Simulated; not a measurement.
Here is an unrelaxed guess for CoSi6Ni2.

```
Co Si Ni
1.0
    -1.92859    1.92859    8.18230
     1.92859   -1.92859    8.18230
     1.92859    1.92859   -8.18230
Co Si Ni
1 6 2
Direct
  0.00000 0.00000 0.00000
  0.75000 0.25000 0.50000
  0.41667 0.91667 0.50000
  0.08333 0.58333 0.50000
  0.91667 0.41667 0.50000
  0.58333 0.08333 0.50000
  0.25000 0.75000 0.50000
  0.66667 0.66667 0.00000
  0.33333 0.33333 0.00000
```

Level of theory: DFT PBE, scalar-relativistic, plane waves, PAW. Plane waves to 420 eV, a k mesh through Γ of 6×6×6 on the computed 9-atom cell and Gaussian smearing (0.10 eV); collinear spin from starting moments 3.0 0.0 0.0 0.0 0.0 0.0 0.0 2.0 2.0 μB.

Energies over the elements count from the elements' standard structures at the same level, with no fitted energy shifts.

Question: How far from equilibrium is it?

Answer: The pressure is -4.4 GPa (the mean over three directions, positive in compression), the largest force is 0.52 eV/Å, and the energy is −0.42 eV/atom against the elements. The shortest distance is 2.36 Å.

Question: How much does it gain on relaxing, and where does it end?

Answer: Relaxing gains under 0.1 eV/atom (the start's value is from the coarse mesh, so the gain is rough) in 8 ionic steps and ends at −0.42 eV/atom on the finer mesh. The symmetry stays I4/mmm (No. 139). The volume per atom shrinks by 3.0 %, from 13.5 to 13.1 Å³. The shortest distance goes from 2.36 Å (Co–Si and Si–Ni) to 2.32 Å (Co–Si). Conventional cell: a = 3.820 Å, c = 16.181 Å. Around Co lie 8 Si at 2.32 Å; Si on a site of symmetry -4m2 has 4 Ni at 2.33 Å and 6 Si at 2.70–2.73 Å; Ni is surrounded by 8 Si at 2.33–2.36 Å; 1 more site not described.

The last run used a 14×14×14 mesh for its 9-atom cell and Gaussian smearing of 0.10 eV. Trial moments died out on the coarse mesh, so the last step has no spin; another magnetic start might hold. The relaxation can't lower the symmetry of the start. A later test with randomly moved atoms came back to the same energy, though modes that don't fit the test's cell weren't probed.

Wall times with 9 atoms in the input, where recorded: PBE single point, 16 s; PBE cell relaxation (2 runs), 59 s to 1.8 min each. They ran on 4 threads of Intel Xeon at 2.7 GHz. Launch command: `dft run input.yaml --threads 4 --pin off --max-ram 8192MiB --backend cpu --events-out ev --progress --plain --runs-dir out`. Each time covers all that its run computed. The hosts were shared, and the program was a development build.
